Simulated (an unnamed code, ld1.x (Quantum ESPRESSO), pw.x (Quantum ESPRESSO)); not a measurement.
## Equation-of-state test of one PAW potential (Ni (Z = 28))

ld1.x (Quantum ESPRESSO) 7.5 input, shortened:

```
&input
   title='Ni', zed=28., rel=1, dft='PBE', iswitch=3,
   config='[Ar] 3d8 4s1.5 4p0.5'
 /
 &inputp
   pseudotype=3, lpaw=.true., tm=.true., lloc=-1, rcloc=2.40,
   nlcc=.false.,
   which_augfun='PSQ', rmatch_augfun_nc=.true.
 /
6
4S  1  0   1.50   0.00  1.75  2.40  0.0
4S  1  0   0.00  -0.10  1.75  2.40  0.0
4P  2  1   0.50   0.00  2.00  2.45  0.0
4P  2  1   0.00   0.90  2.00  2.45  0.0
3D  3  2   8.00   0.00  1.15  1.35  0.0
3D  3  2   0.00   4.25  1.15  1.35  0.0
 &test
   configts(1)='3d8 4s1.5 4p0.5'
 /
```

Crystal test: fcc Ni in pw.x 7.5, no spin, 16³ k-points, Fermi–Dirac smearing 0.01 Ry, cutoffs 120/900 Ry. The reference is all-electron LAPW (unnamed code) with the same functional, mesh and smearing; V0 and B0 come from Birch–Murnaghan fits to the pressures at five volumes. Errors are pseudo minus all-electron; Δ is the rms difference of the E(V) curves that follow from these fits, minima aligned, over ±6 % about the mean V0. Mesh and smearing are coarse, so the numbers serve the comparison and aren't converged zero-temperature values; the lattice is a test structure that the element need not adopt. Spin polarisation and strong correlation are left out, which matters for this element.

All-electron: a0 = 3.517 Å (V0 = 10.88 Å³/atom), B0 = 198.9 GPa.

**Question.** How far does the potential miss the all-electron equation of state?

**Answer.** mean pressure error (GPa): +3.58; a0 (Å): 3.537; a0 error (%): +0.57; B0 error (%): +0.7; Δ (meV/atom): 8.3. The largest radius (2.45 bohr) exceeds half the bond length (2.35 bohr), so the spheres overlap, which is one possible source of error among others. This is a poor potential for the solid. Atomic configuration tests: 1 of 7 tests not solved or not reliable.

```tsv
V (Å³/atom)	P all-electron (GPa)	P pseudo (GPa)
10.360	10.94	15.51
10.632	4.80	8.82
10.905	-0.50	3.02
11.178	-5.07	-2.00
11.450	-9.00	-6.30
```

**Question.** At the middle volume, how do free energy and pressure move when the wave cutoff is lowered (ecutrho held at 900 Ry)?

**Answer.**

| cutoff (Ry) | shift of F (meV/atom) | shift of P (GPa) |
| --- | --- | --- |
| 54 | +360.9 | -15.22 |
| 72 | +180.6 | -3.41 |
| 96 | +10.7 | -1.72 |

The run at the middle volume (145 k-points, 13 iterations) took about 55 s on one core of a shared host (Intel(R) Xeon(R) Platinum 8488C, 192 threads, 744 GiB, load 35).
